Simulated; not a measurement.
# LaSb under several functionals and dispersion corrections (calculated)

Starting cell:

```cif
data_structure
_symmetry_space_group_name_H-M 'Fm-3m'
_symmetry_Int_Tables_number 225
_cell_length_a 6.4900
_cell_length_b 6.4900
_cell_length_c 6.4900
_cell_angle_alpha 90.000
_cell_angle_beta 90.000
_cell_angle_gamma 90.000
_cell_volume 273.36
loop_
_atom_site_label
_atom_site_type_symbol
_atom_site_symmetry_multiplicity
_atom_site_Wyckoff_symbol
_atom_site_fract_x
_atom_site_fract_y
_atom_site_fract_z
_atom_site_occupancy
La1 La 4 b 0.50000 0.00000 0.00000 1
Sb1 Sb 4 a 0.00000 0.00000 0.00000 1
```

Plane waves and PAW, scalar-relativistic (no spin–orbit coupling), 6×6×6 k-mesh. No spin polarisation. In the setting of the table the starting cell (space group Fm-3m) has 4.589 × 4.589 × 4.589 Å, angles 60.0 / 60.0 / 60.0°. Each functional was followed to zero pressure by scaling the cell, shape and atoms held, then fitted over four more volumes within ±4 % of it.

Q: What cell, stiffness and gap does each give?

A: 
```
  functional  V0 (Å³/atom)                                                 cell  B0 (GPa)  B′ from the pressures               gap on the mesh  cutoff (eV)
      PBEsol         33.67  4.566 × 4.566 × 4.566 Å, angles 60.0 / 60.0 / 60.0°        58                    3.5  zero (metallic on this mesh)          420
PBE + D3(BJ)         33.86  4.575 × 4.575 × 4.575 Å, angles 60.0 / 60.0 / 60.0°        57                    3.9  zero (metallic on this mesh)          420
    PBE + D4         33.96  4.580 × 4.580 × 4.580 Å, angles 60.0 / 60.0 / 60.0°        57                    4.0  zero (metallic on this mesh)          420
      r2SCAN         35.33  4.641 × 4.641 × 4.641 Å, angles 60.0 / 60.0 / 60.0°        56                    4.4  zero (metallic on this mesh)          500
```

The volumes span 4.9 %, from PBEsol to r2SCAN, while B0 hardly moves (56 to 58 GPa). The zeros are band overlaps of 0.15 to 0.48 eV, small enough to be the functionals' gap error. Of 5 runs of this kind 1 is left out: 1 is in doubt (a loose fit, a gap or moment that comes and goes along the fit, no cell at zero pressure, a state that may not be the lowest or a known fault).

Caveats: the cell was built on a prototype listed for this compound, which may not be its ambient form.

Points behind the fit for r2SCAN:

```
V (Å³/atom)  E − Emin (meV/atom)  P (GPa)
     33.922                10.44     2.47
     34.629                 2.48     1.17
     35.336                 0.00    -0.01
     36.043                 2.45    -1.06
     36.749                 9.30    -2.00
```

Timing: 24 of the runs behind this (inputs of 2 atoms) took 0.52 to 1.8 s of wall time each (median 0.61 s), on 4 threads of Intel Xeon Platinum 8488C (Sapphire Rapids). Of these: PBEsol single point (6 runs), 0.54 to 1.8 s each; r2SCAN single point (6 runs), 1.1 to 1.3 s each. Launch command: `dft run input.yaml --threads 4 --pin off --max-ram 6144MiB --backend cpu --events-out ev --progress --plain --runs-dir out`. This isn't a like-for-like benchmark. The hosts were shared with other jobs. The program was a development build.
